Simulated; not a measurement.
Here is an unrelaxed guess for Mo₂WS₆.

```xyz
9
Lattice="4.1529 0.0000 0.0000 -2.0764 3.5965 0.0000 0.0000 0.0000 13.0531" Properties=species:S:1:pos:R:3 pbc="T T T"
Mo    0.0000    2.3977    0.0000
Mo    2.0764    1.1988    0.0000
W     0.0000    0.0000    0.0000
S     1.3843    0.0000    1.1682
S    -0.6921    1.1988    1.1682
S     1.3843    2.3977    1.1682
S     1.3843    0.0000   11.8849
S    -0.6921    1.1988   11.8849
S     1.3843    2.3977   11.8849
```

Level of theory: DFT PBE, scalar-relativistic, plane waves, PAW. Settings: cutoff 420 eV, Γ-centred mesh 6×6×2 on the computed 9-atom cell, Gaussian smearing of 0.10 eV; collinear spin from starting moments 1.0 1.0 0.0 0.0 0.0 0.0 0.0 0.0 0.0 μB.

The zero of energy is the elements' standard structures at the same level; no fitted shifts are applied.

Q: Estimate its pressure, forces and energy as it stands.

A: The pressure is 256.8 GPa (the mean over three directions, positive in compression), the largest force is 44.11 eV/Å, and the energy is +10.77 eV/atom against the elements. The shortest distance is 1.81 Å, so close that the PAW spheres overlap strongly and these values are rough.

Q: How much does it gain on relaxing, and where does it end?

A: Relaxing gains about 11.6 eV/atom in 31 ionic steps and ends at −0.875 eV/atom on the finer mesh. The symmetry stays P-62m (No. 189). The volume per atom grows by 6.8 %, from 21.7 to 23.1 Å³. The shortest distance goes from 1.81 Å (Mo–S and W–S) to 2.41 Å (W–S). The ratio c/a of the conventional cell changes by a factor of 0.45. Conventional cell: a = 5.520 Å, c = 7.892 Å. Mo has 6 S at 2.42 Å, 3 W at 3.19 Å and 3 Mo at 3.19 Å; W has 6 S at 2.41 Å and 6 Mo at 3.19 Å; S has 1 W at 2.41 Å and 2 Mo at 2.42 Å.

The last run used a 6×6×4 mesh (in the run's order of axes) for its 9-atom cell and Gaussian smearing of 0.02 eV. No dispersion correction is applied, so the spacing and binding between layers, chains or molecules are poorly described. These runs have no spin–orbit coupling, which can matter for W. The reference form of S is held partly by dispersion forces, which this level lacks. The relaxation can't lower the symmetry of the start. A structure relaxed within its symmetry needn't be a true minimum.

Wall times with 9 atoms in the input, where recorded: PBE single point, 52 s; PBE cell relaxation (2 runs), 41 s to 16 min each. They ran on one thread of Intel Xeon Platinum 8375C (Ice Lake). Launch command: `dft run input.yaml --threads 1 --pin off --max-ram 2560MiB --backend cpu --events-out ev --progress --plain --runs-dir out`. Each time covers all that its run computed. The hosts were shared with other jobs. The program was a development build.
